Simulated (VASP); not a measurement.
Crystal: CuF2.

```xyz
3
Lattice="2.5939 -1.5901 0.0000 2.5939 1.5901 0.0000 -0.0026 0.0000 3.6580" Properties=species:S:1:pos:R:3 pbc="T T T"
Cu    0.0000    0.0000    0.0000
F     3.5680    0.0000    1.0568
F     1.6173    0.0000    2.6012
```

The cell comes from a database or a generator and needn't be the stable form of this composition.

Program: VASP 6.6.1. Alike in all runs: task single point; cell as given; k mesh 7 × 7 × 5; cutoff (eV) 520; smearing gaussian 0.05 eV.

**Question.** Order these runs on this cell by their pressure, lowest first.
A. level LDA+U; potentials or basis VASP PAW LDA potentials, release 64 (Cu, F); spin collinear, random start; U Cu d U = 7 eV
B. level PBEsol+U; potentials or basis VASP PAW PBE potentials, release 64 (Cu, F); spin collinear, random start; U Cu d U = 2 eV
C. level PBEsol+U; potentials or basis VASP PAW PBE potentials, release 64 (Cu, F); spin collinear, random start; U Cu d U = 8 eV
D. level LDA+U; potentials or basis VASP PAW LDA potentials, release 64 (Cu, F); spin off; U Cu d U = 3 eV

**Answer.** A (-8.5 GPa), D (-6.1 GPa), C (-1.8 GPa), B (1.5 GPa).

Caveats: a cell with one magnetic atom can't hold antiferromagnetic order, which such compounds often take (some runs); the PAW data sets were made with another functional, which shifts forces and pressure a little (some runs); an odd number of electrons without spin polarisation forces a metal (some runs); a magnetic or distorted state may lie lower (some runs); U without spin polarisation on a metal has little footing (some runs).

Not every run made on this cell is shown here.

Wall time of the runs with 3 atoms in the input: PBEsol+U single point (2 runs), 32 to 66 s each; LDA+U single point (2 runs), 10 s to 2.4 min each. They ran on one MPI rank of Intel Xeon 6975P-C (Granite Rapids) or Intel Xeon Platinum 8175M (Skylake/Cascade Lake). Launch command: `mpirun -np 1 vasp_std > vasp.out`. The times give a sense of scale, and aren't a controlled comparison. The hosts were shared with other jobs, which can slow a run.
